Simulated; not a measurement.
The elements of this relaxed trial crystal are hidden behind letters.

```
lattice vectors (Å)
   5.6925    0.0000    0.0000
   0.0000    5.6925    0.0000
   0.0000    0.0000    5.6925
fractional positions
X 0.5000 0.5000 0.5000
Z 0.5000 0.0000 0.0000
Z 0.0000 0.0000 0.5000
Z 0.0000 0.5000 0.0000
Q 0.0000 0.5000 0.5000
Q 0.5000 0.5000 0.0000
Q 0.0000 0.0000 0.0000
Q 0.5000 0.0000 0.5000
```

Level of theory: DFT PBE, scalar-relativistic, plane waves, PAW. The final run on the 8-atom cell used 420 eV, a Γ-centred 8×8×8 mesh, 0.10 eV smearing and no spin polarisation.

```
Space group                              : Pm-3m (No. 221)
Conventional cell                        : a = 5.693 Å
Volume per atom                          : 23.06 Å³
Density                                  : 6.10 g/cm³
Energy over the elements                 : −0.66 eV/atom
Gap on the 8×8×8 mesh of the 8-atom cell : 0 eV (a metal)
```

Energies are uncorrected and count from the elements' standard states at the same level.

Problem. X is an s-block element of period 3, Z is a d-block element of period 5 and Q is a p-block element of period 4. Which elements are they?

Solution. X = Mg, Z = Cd, Q = Se, so the formula is MgCd3Se4. Density times volume gives a mean mass of 6.10 × 23.06/1.6605 = 84.7 u per atom, and this set has 84.7 u. Mg is surrounded by 6 Se at 2.85 Å; Cd has 6 Se at 2.85 Å; around Se on a site of symmetry 4/mmm lie 2 Mg at 2.85 Å and 4 Cd at 2.85 Å; 1 more site not described. Other sets within the hints have nearly the same mass, so mass alone doesn't settle it; this one was computed.

The zero gap may come from the functional, which often closes small gaps. Symmetry constrained the relaxation, so the result can be a saddle point. Another cell of MgCd3Se4 relaxed alike, in P-4m2, lies 125 meV/atom lower, so this cell isn't the stable form at this level.

Wall times with 8 atoms in the input, where recorded: PBE single point, 9.4 s; PBE cell relaxation (3 runs), 53 s to 3.8 min each. They ran on one thread of Arm Neoverse V1. Launch command: `dft run input.yaml --threads 1 --pin off --max-ram 2560MiB --backend cpu --events-out ev --progress --plain --runs-dir out`. Each time covers all that its run computed. The hosts were shared, and the program was a development build.
